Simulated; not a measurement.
Stackings of close-packed layers of BP (tetrahedral net, letters for double layers), each relaxed to a stress under 0.05 GPa; h and k mark layers whose two neighbours have the same or different letters; energies count from the stacking AB (P6_3mc).

Theory: DFT PBE, scalar-relativistic, plane waves, PAW.

Plane waves to 420 eV, a k mesh through Γ of 12×12×4 on the computed 6-atom cell and Gaussian smearing (0.02 eV); no spin polarisation.

Start (ABC (kkk)):

```yaml
crystal:
  lattice:
    - [3.19994, 0.00000, 0.00000]
    - [-1.59997, 2.77123, 0.00000]
    - [0.00000, 0.00000, 7.95867]
  atoms:
    - { symbol: B, position: [0.00000, 0.00000, 0.00000] }
    - { symbol: P, position: [0.00000, 0.00000, 0.25000] }
    - { symbol: B, position: [0.33333, 0.66667, 0.33333] }
    - { symbol: P, position: [0.33333, 0.66667, 0.58333] }
    - { symbol: B, position: [0.66667, 0.33333, 0.66667] }
    - { symbol: P, position: [0.66667, 0.33333, 0.91667] }
```

Question: What does the relaxation give?

Answer: The free energy falls by 2 meV/atom.

| Quantity | Value |
| --- | --- |
| excess energy (meV/atom) | -11.0 |
| spacing of like layers (Å) | 2.626 |
| a (Å) | 3.216 |
| gap on the mesh (eV) | 1.30 |

Relaxed structure:
```
CELL_PARAMETERS angstrom
3.21600 0.00000 0.00000
-1.60800 2.78514 0.00000
0.00000 0.00000 7.87857
ATOMIC_POSITIONS crystal
B 0.00000 0.00000 0.00001
P 0.00000 0.00000 0.24999
B 0.33333 0.66667 0.33334
P 0.33333 0.66667 0.58333
B 0.66667 0.33333 0.66667
P 0.66667 0.33333 0.91666
```

The run took 2.3 min on 1 thread of Intel(R) Xeon(R) Processor @ 2.50GHz (Skylake/Cascade Lake), with other jobs on the host, peak memory 0.43 GiB.